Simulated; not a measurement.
**HfZrTe₄: stable or not**

The structure comes from a generated guess, relaxed at this level; another structure or a mixture of phases may lie lower.

Method: DFT PBE, scalar-relativistic, plane waves, PAW. Plane waves to 420 eV, a 6×10×6 mesh through Γ for the 6-atom cell and 0.10 eV Gaussian smearing; no spin polarisation.

```cif
data_structure
_symmetry_space_group_name_H-M 'P2/m'
_symmetry_Int_Tables_number 10
_cell_length_a 6.8951
_cell_length_b 3.9724
_cell_length_c 7.1314
_cell_angle_alpha 90.000
_cell_angle_beta 90.001
_cell_angle_gamma 90.000
_cell_volume 195.33
loop_
_atom_site_label
_atom_site_type_symbol
_atom_site_symmetry_multiplicity
_atom_site_Wyckoff_symbol
_atom_site_fract_x
_atom_site_fract_y
_atom_site_fract_z
_atom_site_occupancy
Zr1 Zr 1 e 0.50000 0.50000 0.00000 1
Hf1 Hf 1 a 0.00000 0.00000 0.00000 1
Te1 Te 2 n 0.16503 0.50000 0.75031 1
Te2 Te 2 m 0.66921 0.00000 0.74911 1
```

The zero of energy is the elements' standard structures at the same level; no fitted shifts are applied.

Q: These tests were run: energy against the elements; random kick, then relaxation without symmetry; phonons on a 1×2×1 q mesh. What do they show?

A:

| test | result |
| --- | --- |
| energy against the elements | −0.86 eV/atom |
| random kick, then relaxation without symmetry | returns |
| phonons on a 1×2×1 q mesh | no imaginary mode on the mesh |

It fails none of these tests. Other phases of the system weren't compared here, so this isn't yet thermodynamic stability.

Weakly bound directions are ill-defined at this level, which has no dispersion term. Spin–orbit coupling, which can matter for Hf and Te, is left out. The reference form of Te is held partly by dispersion forces, which this level lacks. The kick test ran on a coarse mesh. The run for the phonons used a 6×10×6 k mesh and Fermi–Dirac smearing of 0.15 eV.

Wall-clock times, where recorded: PBE single point (2 runs, 6 atoms), 5 to 21 s each; PBE cell relaxation (6 atoms), 46 s; PBE phonon run, 21 min. They ran on 4 threads of Arm Neoverse V2. Launch command: `dft run input.yaml --threads 4 --pin off --max-ram 8192MiB --backend cpu --events-out ev --progress --plain --runs-dir out`. Each time covers all that its run computed. The hosts were shared, and the program was a development build.
